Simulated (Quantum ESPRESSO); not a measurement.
**Al2BP: phonons with LDA**

The system is Al2BP.

```
Al B P
1.0
     3.43099    0.00000    0.00000
    -1.71550    2.97133    0.00000
     0.00000    0.00000    6.67475
Al B P
2 1 1
Direct
  0.33333 0.66667 0.92994
  0.66667 0.33333 0.47349
  0.33333 0.66667 0.61861
  0.66667 0.33333 0.11889
```

The cell was built by a generator and needn't be a form met in nature.

```yaml
Program: Quantum ESPRESSO 7.5
Task: phonons
Functional: LDA
Potentials_or_basis: PseudoDojo 0.4.1 SR LDA standard
Cutoff: 1034 eV
Density_cutoff: 4136 eV
k_mesh: 9 × 9 × 4
Occupations: cold, width 0.2 eV
Spin: no spin polarisation
Target_pressure: 5 GPa
Form_of_the_LDA_correlation: PW92
Mixing_beta: 0.5
Most_SCF_iterations: 120
SCF_threshold: 8e-10 Ry
```

- Relaxed volume: 15.72 Å³/atom
- Relaxed cell: a = 3.320 Å, b = 3.321 Å, c = 6.586 Å, α = 90.00°, β = 90.00°, γ = 120.00°
- Space group after relaxing (to 0.05 Å): P3m1 (No. 156)
- Pressure after relaxing: 5.0 GPa
- Band gap on the k mesh: none (metal or under the smearing width)
- Highest phonon frequency at Γ: 739 cm⁻¹

Forces in eV/Å, atoms in the order of the input:
```
Al   0.000  0.000  0.000
Al   0.000  0.000  0.000
B    0.000  0.000 -0.002
P    0.000  0.000  0.002
```

The path:
| step | energy change (eV) | largest force (eV/Å) | pressure (GPa) | volume (Å³) |
| --- | --- | --- | --- | --- |
| 1 | 0.0000 | 0.0842 | -1.63 | 68.05 |
| 2 | -0.0010 | 0.0931 | 1.59 | 65.77 |
| 3 | 0.0457 | 0.2253 | 5.24 | 63.44 |
| 4 | 0.0451 | 0.1921 | 5.18 | 63.34 |
| 5 | 0.0457 | 0.1563 | 5.14 | 63.22 |
| 6 | 0.0478 | 0.0971 | 5.08 | 63.06 |
| 7 | 0.0525 | 0.0299 | 5.01 | 62.87 |
| 8 | 0.0521 | 0.0224 | 5.00 | 62.88 |
| 9 | 0.0520 | 0.0127 | 5.00 | 62.88 |
| 10 | 0.0519 | 0.0059 | 5.00 | 62.89 |
| 11 | 0.0519 | 0.0044 | 5.00 | 62.89 |
| 12 | 0.0519 | 0.0022 | 5.00 | 62.89 |

Final structure:
```
CELL_PARAMETERS angstrom
3.32048 0.00010 0.00000
-1.66016 2.87570 0.00000
0.00000 0.00000 6.58580
ATOMIC_POSITIONS crystal
Al 0.33333 0.66667 0.92549
Al 0.66667 0.33333 0.47565
B 0.33333 0.66667 0.61742
P 0.66667 0.33332 0.12236
```

Levels at points of the mesh, in eV from the Fermi level:
| k point | band 3 | band 4 | band 5 | band 6 | band 7 | band 8 | band 9 | band 10 | band 11 | band 12 |
| --- | --- | --- | --- | --- | --- | --- | --- | --- | --- | --- |
| (0.00, 0.00, 0.00) | -6.84 | -0.79 | 1.10 | 1.10 | 2.30 | 2.30 | 2.57 | 6.07 | 6.65 | 6.65 |
| (0.00, 0.00, -0.50) | -4.51 | -3.83 | 1.17 | 1.17 | 2.20 | 2.20 | 5.09 | 6.71 | 6.71 | 6.99 |

Phonon frequencies in cm⁻¹ (negative: imaginary):
```
              q point                               frequencies
(0.000, 0.000, 0.000)  -1 0 0 81 81 311 337 337 461 469 469 739
```

Optical modes at Γ, degenerate ones joined:
```csv
cm⁻¹,components,symmetry,active in
81,2,A,IR and Raman
311,1,A,IR and Raman
337,2,A,IR and Raman
461,1,A,IR and Raman
469,2,A,IR and Raman
739,1,A,IR and Raman
```

It took 28 min on 4 MPI ranks on Arm Neoverse V2, with other jobs on the host, peak memory 0.48 GiB a rank.

Caveat: the mesh is thin for the phonons of a metal; the cell is more than 3 GPa from zero pressure, which shifts response properties.
